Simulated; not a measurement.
Level of theory: DFT PBE, scalar-relativistic, plane waves, PAW. All cells share a 420 eV cutoff and Γ-centred k meshes spaced at most about 0.3 Å⁻¹ (about 0.25 or finer for metals, 2π included). No spin polarisation.

Each guess is relaxed in cell and atoms at zero pressure, on a coarse mesh first where it starts far from rest and then on a converged one. The steps can't lower the symmetry of the start, but it can rise. Energies are static (0 K, no zero-point motion).

Two unrelaxed guesses for GeCl5:

A.

```
CELL_PARAMETERS angstrom
0.00000 4.34271 4.34271
4.34271 0.00000 4.34271
4.34271 4.34271 0.00000
ATOMIC_POSITIONS crystal
Ge 0.00000 0.00000 0.00000
Cl 0.12500 0.62500 0.62500
Cl 0.62500 0.62500 0.62500
Cl 0.62500 0.12500 0.62500
Cl 0.62500 0.62500 0.12500
Cl 0.25000 0.25000 0.25000
```

B.

```
CELL_PARAMETERS angstrom
5.11794 0.00000 0.00000
-2.55897 4.43226 0.00000
0.00000 0.00000 7.80769
ATOMIC_POSITIONS crystal
Ge 0.00000 0.00000 0.00000
Cl 0.00000 0.00000 0.50000
Cl 0.33333 0.66667 0.50000
Cl 0.00000 0.00000 0.75691
Cl 0.00000 0.00000 0.24309
Cl 0.33333 0.66667 0.00000
```

Task: Which guess leads to the lower structure, and by how much?

Result: B ends lower, by 0.62 eV/atom. A: F-43m at 27.3 Å³/atom → F-43m at 22.2 Å³/atom; B: P-6m2 at 29.5 Å³/atom → P-6m2 at 32.5 Å³/atom. Counting Cl atoms around Ge (those within 1.25 times the shortest such distance or 1.15 times the sum of covalent radii, 1.27 where that leaves under three; a plus sign parts nearer from farther groups; the shortest distance is added where it exceeds 1.18 times the sum of covalent radii), the end of A has Ge 16 from 3.4 Å and the end of B has Ge 2+3. End of A. Conventional cell: a = 8.112 Å. Around Ge lie 16 Cl at 3.36–3.51 Å (long against the sum of covalent radii); Cl on a site of symmetry 3m has 6 Cl at 2.87 Å, 3 Cl at 3.36 Å and 3 Ge at 3.36 Å (long against the sum of covalent radii); Cl on a site of symmetry -43m has 12 Cl at 3.36 Å and 4 Ge at 3.51 Å (long against the sum of covalent radii). End of B. Conventional cell: a = 4.609 Å, c = 10.601 Å. Ge is surrounded by 2 Cl at 2.25 Å and 3 Cl at 2.66 Å; Cl on a site of symmetry -6m2 is surrounded by 3 Cl at 2.66 Å and 2 Cl at 3.05 Å; Cl on a second site of symmetry -6m2 has 3 Cl at 2.66 Å; 2 more sites not described.

Ends held by symmetry can be saddle points. Neither end is the lowest form computed: that has space group P-3m1 (No. 164) and lies 0.63 eV/atom below the better end. No dispersion correction is applied, so the spacing and binding between layers, chains or molecules are poorly described (P-6m2), and this can change margins and order among such cells. In F-43m, P-6m2 an odd number of electrons in the primitive cell allows no gap without spin; a larger cell or a magnetic state could open one. Ge stands nearly free of neighbours here, and without spin polarisation the energy of such atoms comes out too high. A magnetic state wasn't ruled out in cells without spin, among them F-43m, P-6m2.

Some structure types and database cells were kept out of the candidates from the start, so a known form may be missing.
